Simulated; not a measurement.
A substitution in LaSi

Computed with an electronic-structure code (plane waves, PAW, 420 eV cutoff): PBE, scalar-relativistic, spin polarisation where moments were expected, Gaussian smearing of 0.05 eV.

LaSi was relaxed to zero pressure in the FeB-type structure.

Symmetry: Pnma, No. 62, orthorhombic system. Conventional cell: a = 8.454 Å, b = 4.010 Å, c = 6.059 Å, α = 90.00°, β = 90.00°, γ = 90.00°. La (site symmetry m) is surrounded by 7 Si at 3.15 to 3.30 Å. Around Si (site symmetry m) lie 2 Si at 2.52 Å. Neighbours are those within 15 % of a site's shortest distance, so a longer bond may be listed from one end only.

Results for LaSi: a (Å) 8.454, b (Å) 4.010, c (Å) 6.059, V (Å³/atom) 25.68, shortest unlike bond (Å) 3.15, gap (eV) metal, largest moment (μB) 0.00, moments none (spin off), B0 (GPa) 69, E_f (eV/atom) -0.74.

All La is replaced by Gd and the cell relaxed again in the same space group. What comes out?

GdSi: a (Å) 7.988, b (Å) 3.879, c (Å) 5.761, V (Å³/atom) 22.31, shortest unlike bond (Å) 2.99, gap (eV) metal, largest moment (μB) 7.05, moments parallel, B0 (GPa) 82, E_f (eV/atom) -0.81.

The volume changes by −13.1 %, or −4.6 % in mean length, and the shortest unlike bond by -0.16 Å. The bulk modulus goes from 69.1 to 82.2 GPa. The formation energy moves by -0.07 eV/atom, so GdSi is the more strongly bound against its own elements. From La to Gd the volume falls from 25.68 to 22.31 Å³/atom, 0.65 % in length per added proton. This is the lanthanide contraction: the added 4f electrons screen the growing nuclear charge poorly, so the outer shells shrink.

The magnetic order is the one that the runs kept or chose among a few; it needn't be the lowest. Without a U the 4f levels of Gd lie too near the Fermi level. Spin–orbit coupling is left out, which matters for the heaviest elements here. E_f is the formation energy from the elements run alike, at 0 K, without zero-point energy; it is good to about 0.01 eV/atom as a calculation, less where an element has an open f shell.

All runs used the PAW datasets of the set soft_2.

Time and hardware: 16 of the runs behind this (inputs of 8 atoms) took 38 s to 3.1 min of wall time each (median 1.8 min), on 4 threads of Arm Neoverse V1. Among them: PBE single point, 68 s; PBE fixed-volume relaxation (14 runs), 38 s to 2.8 min each. Launch command: `dft run input.yaml --threads 4 --pin off --max-ram 8192MiB --backend cpu --events-out ev --progress --plain --runs-dir out`. This isn't a like-for-like benchmark. The hosts were shared with other jobs. The program was a development build.
